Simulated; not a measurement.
An input:

```yaml
crystal:
  lattice:
    - [0.0, 2.0321064604, 2.0321064604]
    - [2.0321064604, 0.0, 2.0321064604]
    - [2.0321064604, 2.0321064604, 0.0]
  atoms:
    - { symbol: Pd, position: [0.0, 0.0, 0.0], spin: 0.436 }
hamiltonian:
  xc: r2scan
  pseudopotentials:
    kind: paw
    paw:
      Pd: "pseudopotentials/Pd.paw"
basis:
  ecutwfc: 500
  fft_grid_basis: typed
kpoints:
  mp_grid: { grid: [23, 23, 23], shift: [0, 0, 0] }
magnetization:
  spin_polarized: true
scf:
  occupations: { method: fermi_dirac, width: 0.05 }
output:
  stress: true
```

and its output:

```
Engine: dft, x86_64-unknown-linux-gnu
Pseudopotentials: kind: paw
Pseudopotential: Pd, paw, valence charge 18, recommended cutoff 500 eV (meta_gga) 
Functional definition: r2SCAN
  parameter k0 = 0.174
  parameter k1 = 0.065
  parameter a1 = 4.9479
  exchange = r2scan_x(k0 = k0, k1 = k1, a1 = a1)
  correlation = r2scan_c
Crystal: 1 atoms, lattice volume = 16.783 Å³
Basis set: ecut = 500 eV, 411 PW (Γ), exchange–correlation on 96×96×96 points (64 copies of the dense FFT grid, shifted against one another)
Bands: 14, of which v1, the nominal top of the filled ones, is band 9 counted from 1 (8 counted from 0)
Symmetry: 48 space group operations
Space group: Fm-3m (ITA 225), of the structure as read, at distance tolerance 2.6e-5 Å
Magnetic group: BNS 225.116 (UNI 1618), of the structure as read, at distance tolerance 2.6e-5 Å
k-points: 364 of 12167
Non-local potential: Pd, projectors of the file, l = 0: 2, l = 1: 2, l = 2: 2, l = 3: 1
PAW form: soft (Blöchl's): semilocal exchange-correlation on the pseudo side does not see the compensation charge
PAW frozen core: Pd, regenerated for the run's functional (the file was generated under x = pbe(κ = 0.804, μ = 0.2195149727645171), c = pbe(β = 0.06672455060314922))
PAW one-centre angular grid: Pd, 590 points (default); XC on 160 Gauss nodes
Initial density: superposition of atomic densities (chi_scale 0.1, normalization cell)
Starting moments: Σ|m| = 0.436 μB on 1 of 1 site
Initial wavefunctions: pseudopotential atomic-orbital guess
Functional: x = r2scan, c = r2scan; τ floored in thin density (d = 2e-4 eV/Å³)
SCF iter   1: F=—  HF=-6986.308473 eV  |F-HF|=—  |Δ(HF+E_count)|=         —  Δρ=6.38e-2 (↑6.33e-2 ↓6.38e-2)  dr2=2.88e0  dr2_τ=1.72e-2  dr2_m=4.54e-3  M=0.406 μB ∫|m|=0.423 μB  β_m=1.00  ethr=3.10e-3  ⟨swp⟩=5.7  Hψ=55833  notcnv=0
SCF iter   2: F=—  HF=-6985.796240 eV  |F-HF|=—  |Δ(HF+E_count)|=   5.12e-1  Δρ=3.78e-2 (↑3.24e-2 ↓3.78e-2)  dr2=9.07e-1  dr2_τ=9.71e-3  dr2_m=1.56e-3  M=0.422 μB ∫|m|=0.461 μB  β_m=1.00  ethr=3.10e-3  ⟨swp⟩=2.8  Hψ=22666  notcnv=0  defer=380  κ⁻¹=1.0e0(r=1)
spin-set hold released at iteration 2 (site moments show no strong build): the magnetisation degrees of freedom join the quasi-Newton model from the next iteration; the mixer history was kept
SCF iter   3: F=—  HF=-6985.623835 eV  |F-HF|=—  |Δ(HF+E_count)|=   1.72e-1  Δρ=1.07e-2 (↑1.03e-2 ↓1.07e-2)  dr2=3.67e-2  dr2_τ=4.44e-3  dr2_m=1.22e-4  M=0.415 μB ∫|m|=0.464 μB  β_m=1.20  ethr=3.10e-3  ⟨swp⟩=2.1  Hψ=16767  notcnv=0  defer=380  κ⁻¹=1.6e-2(r=2)
SCF iter   4: F=—  HF=-6985.649266 eV  |F-HF|=—  |Δ(HF+E_count)|=   2.54e-2  Δρ=5.55e-3 (↑5.55e-3 ↓5.33e-3)  dr2=7.67e-3  dr2_τ=2.82e-4  dr2_m=5.81e-4  M=0.412 μB ∫|m|=0.464 μB  β_m=1.20  ethr=2.04e-4  ⟨swp⟩=2.0  Hψ=18370  notcnv=0  defer=427  κ⁻¹=3.2e-3(r=3)
SCF iter   5: F=—  HF=-6985.656274 eV  |F-HF|=—  |Δ(HF+E_count)|=   7.01e-3  Δρ=1.69e-3 (↑1.44e-3 ↓1.69e-3)  dr2=6.09e-4  dr2_τ=3.20e-5  dr2_m=1.36e-5  M=0.418 μB ∫|m|=0.470 μB  β_m=1.20  ethr=4.26e-5  ⟨swp⟩=2.9  Hψ=18848  notcnv=0  defer=427  κ⁻¹=1.6e-3(r=4)
SCF iter   6: F=—  HF=-6985.658080 eV  |F-HF|=—  |Δ(HF+E_count)|=   1.81e-3  Δρ=5.57e-4 (↑5.57e-4 ↓5.50e-4)  dr2=4.09e-5  dr2_τ=4.66e-6  dr2_m=2.85e-6  M=0.419 μB ∫|m|=0.472 μB  β_m=1.20  ethr=3.38e-6  ⟨swp⟩=2.1  Hψ=16066  notcnv=0  defer=427  κ⁻¹=8.7e-6(r=5)
SCF iter   7: F=—  HF=-6985.658453 eV  |F-HF|=—  |Δ(HF+E_count)|=   3.73e-4  Δρ=2.31e-4 (↑2.12e-4 ↓2.31e-4)  dr2=5.35e-6  dr2_τ=7.13e-7  dr2_m=2.17e-6  M=0.419 μB ∫|m|=0.471 μB  β_m=1.20  ethr=2.27e-7  ⟨swp⟩=2.0  Hψ=16452  notcnv=0  defer=427  κ⁻¹=4.0e-6(r=6)
SCF iter   8: F=—  HF=-6985.658484 eV  |F-HF|=—  |Δ(HF+E_count)|=   3.12e-5  Δρ=8.09e-5 (↑5.92e-5 ↓8.09e-5)  dr2=3.97e-7  dr2_τ=5.92e-8  dr2_m=5.99e-7  M=0.419 μB ∫|m|=0.472 μB  β_m=1.20  ethr=2.97e-8  ⟨swp⟩=2.0  Hψ=16452  notcnv=0  defer=427  κ⁻¹=5.0e-7(r=7)
SCF iter   9: F=—  HF=-6985.658486 eV  |F-HF|=—  |Δ(HF+E_count)|=   1.75e-6  Δρ=1.70e-5 (↑1.70e-5 ↓1.45e-5)  dr2=5.76e-8  dr2_τ=3.26e-9  dr2_m=2.76e-9  M=0.419 μB ∫|m|=0.472 μB  β_m=1.20  ethr=5.56e-10  ⟨swp⟩=4.0  Hψ=30147  notcnv=0  κ⁻¹=6.7e-8(r=8)
SCF iter  10: F=—  HF=-6985.658486 eV  |F-HF|=—  |Δ(HF+E_count)|=   5.28e-7  Δρ=9.56e-6 (↑9.56e-6 ↓9.13e-6)  dr2=1.76e-8  dr2_τ=9.84e-10  dr2_m=9.35e-10  M=0.419 μB ∫|m|=0.472 μB  β_m=1.20  ethr=3.20e-10  ⟨swp⟩=3.5  Hψ=26985  notcnv=0  κ⁻¹=1.1e-8(r=8)
SCF iter  11: F=-6985.658486 eV  HF=-6985.658486 eV  |F-HF|=1.27e-8  |Δ(HF+E_count)|=   2.91e-7  Δρ=3.13e-6 (↑3.13e-6 ↓2.64e-6)  dr2=1.56e-9  dr2_τ=1.11e-10  dr2_m=5.19e-11  M=0.419 μB ∫|m|=0.472 μB  ethr=9.79e-11  ⟨swp⟩=3.3  Hψ=26684  notcnv=0
SCF 1 converged in 11 iterations: F = -6985.658486 eV  dr2 = 1.56e-9
this state was not tested for a lower state beside it, because the mixer in use, unlike msr1, does not test its closes by its own steps (another_mixer; see scf.mixing.algorithm and scf.lower_state_search)
SCF converged after 11 iterations
Magnetization: 0.4190 μB (9.2095 up, 8.7905 down)
Absolute magnetization: 0.4724 μB (∫|ρ↑−ρ↓|, with the PAW one-centre terms)
Spin contamination: 0.0034 ħ² per cell (⟨S²⟩ above its minimum at these occupations)
Per-site moments (μB) at R_I (Å): [(0.44329102656894476, 1.185455913049512)]
Free energy (F): -6985.658486 eV
Harris-Foulkes:  -6985.658486 eV  (|F-HF|=1.27e-8)
Internal energy: -6985.645469 eV  (E = F + TS)
E sigma→0 (E₀):  -6985.651978 eV
Entropy (-TS):   -0.013018 eV (-13.018 meV/atom)
Fermi energy:    16.501900 eV
--- Per-component energies (eV) ---
  E_band       = -204.139467
  E_kinetic    = 513.013240
  E_local      = -1933.198246  (includes V_loc(G=0)·N_el)
  E_nonlocal   = 218.132732
  E_hartree    = 779.674375
  E_xc         = -159.060925
  E_vxc        = -230.592994  (∫ρ·V_xc dr)
  E_paw        = -3772.174293  (= ΣΔE_a)
  E_vpaw       = -347.830289  (= ΣTr[D̂ρ^β])
  E_aug_tail   = 0.000102  (compensation charges beyond the density's cutoff)
  E_vtau       = 16.985890  (kinetic-family band-sum trace: ∫τ·v_τ [+ j·A + Jᵃ·Aᵃ] dr)
  E_ewald      = -2631.580366
  E_core_change = -0.452087  (= ΣΔE_core)
  E_smearing   = -0.013018  (= −TS)
  E_closure    = 0.000000  (closes the sum)
  Σ components = -6985.658486   (vs F -6985.658486, Δ=0.00e0)
--- Stress (GPa, compression-positive) ---
      -15.190280       0.000000      -0.000000
        0.000000     -15.190280      -0.000000
       -0.000000       0.000000     -15.190280
  P = ⅓ Tr σ = -15.1903 GPa (-151.903 kbar)
```

Cost: the r2SCAN equation of state behind this took 39 s (wall time) on one thread (processor not recorded). The program was a development build.
